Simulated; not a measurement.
Input and command of a calculation (plane waves; scalar-relativistic PAW potentials unless the input names others):

```yaml
crystal:
  lattice:
    - [0.0, 2.3300658168, 2.3300658168]
    - [2.3300658168, 0.0, 2.3300658168]
    - [2.3300658168, 2.3300658168, 0.0]
  atoms:
    - { symbol: B, position: [0.0, 0.0, 0.0] }
    - { symbol: Rh, position: [0.25, 0.25, 0.25] }
basis:
  ecutwfc: 420
kpoints:
  mp_grid: { grid: [10, 10, 10] }
hamiltonian:
  xc: scan0x
scf:
  occupations: { method: gaussian, width: 0.02 }
  max_iter: 100
output:
  forces: true
  eigenvalues: true
  stress: true
```

```bash
dft run input.yaml --threads 1 --pin off --max-ram 2560MiB --backend cpu --events-out ev --progress --plain --runs-dir out
```

Problem. What will the program do with this input?

Solution. The program refuses it, because of an unknown functional (hamiltonian.xc: "pbe" → "scan0x"). With the sound run's settings it is accepted.

Abridged log:
```
Error: YAML parse error: error: line 14 column 7: hamiltonian.xc: unknown variant `scan0x`, expected one of `lda`, `lda-pw`, `pw92`, `pbe`, `pbesol`, `rpbe`, `revpbe`, `blyp`, `pbe0`, `revpbe0`, `b3lyp`, `b3lyp5`, `hse06`, `wpbeh`, `hiss`, `lc_wpbe`, `cam_b3lyp`, `hf`, `r2scan`, `r2scanh`, `r2scan0`, `r2scan50`
  --> <input>:14:7
   |
12 |   mp_grid: { grid: [10, 10, 10] }
13 | hamiltonian:
14 |   xc: scan0x
   |       ^ hamiltonian.xc: unknown variant `scan0x`, expected one of `lda`, `lda-pw`, `pw92`, `pbe`, `pbesol`, `rpbe`, `revpbe`, `blyp`, `pbe0`, `revpbe0`, `b3lyp`, `b3lyp5`, `hse06`, `wpbeh`, `hiss`, `lc_wpbe`, `cam_b3lyp`, `hf`, `r2scan`, `r2scanh`, `r2scan0`, `r2scan50`
15 | scf:
16 |   occupations: { method: gaussian, width: 0.02 }
   |
```